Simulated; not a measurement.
**Two states of Hf8Co7**

```
CELL_PARAMETERS angstrom
6.14780 3.07119 0.04193
-3.05715 3.07963 3.08384
0.03777 -3.06288 6.18872
ATOMIC_POSITIONS crystal
Hf 0.95741 0.94563 0.97446
Hf 0.49681 0.03106 0.46701
Hf 0.77615 0.51744 0.27025
Hf 0.14984 0.27492 0.41010
Hf 0.24972 0.53818 0.73625
Hf 0.36343 0.71608 0.12985
Hf 0.62034 0.27310 0.87311
Hf 0.88013 0.71610 0.65679
Co 0.36053 0.25370 0.12287
Co 0.73916 0.98877 0.24749
Co 0.84289 0.23515 0.63040
Co 0.99609 0.46027 0.02293
Co 0.15550 0.76715 0.36288
Co 0.27277 0.99096 0.73179
Co 0.50407 0.50125 0.48799
```

The numbers come from plane-wave PAW DFT: PBE, with U_eff = 6.35 eV on Co d (all-electron-ortho-atomic projectors), 420 eV, 3×4×3 Γ-centred k points, fermi-dirac occupations (width 0.1 eV). Nothing was relaxed.

State A: Co9 up, Co10 down, Co11 up, Co12 down, Co13 up, Co14 down, Co15 down (collinear spin). State B: Co9 up, Co10 up, Co11 up, Co12 up, Co13 up, Co14 up, Co15 up (collinear spin).

Task: Compare the two self-consistent states.

Result: State B is lower by 15.7 meV an atom at zero smearing; in free energy at this smearing B lies -14.8 meV an atom from A.

```tsv
state	free energy (meV/atom)	largest moment in a small sphere (μB)	net moment (μB/cell)	gap on mesh (eV)	pressure (GPa)	largest force (eV/Å)
A	14.8	1.78	0.96	metal	30.9	4.50
B	0.0	1.75	8.40	metal	31.2	4.53
```

Origin: a cell with a point defect, so it need not be a known compound. Caveats: the k mesh is coarse if the cell is a metal; atoms or cell far from equilibrium.

Of two timed runs behind this (inputs of 15 atoms), the shorter took 6 min of wall time and the longer 7.7 min, on 2 threads (processor not recorded). The program was a development build.
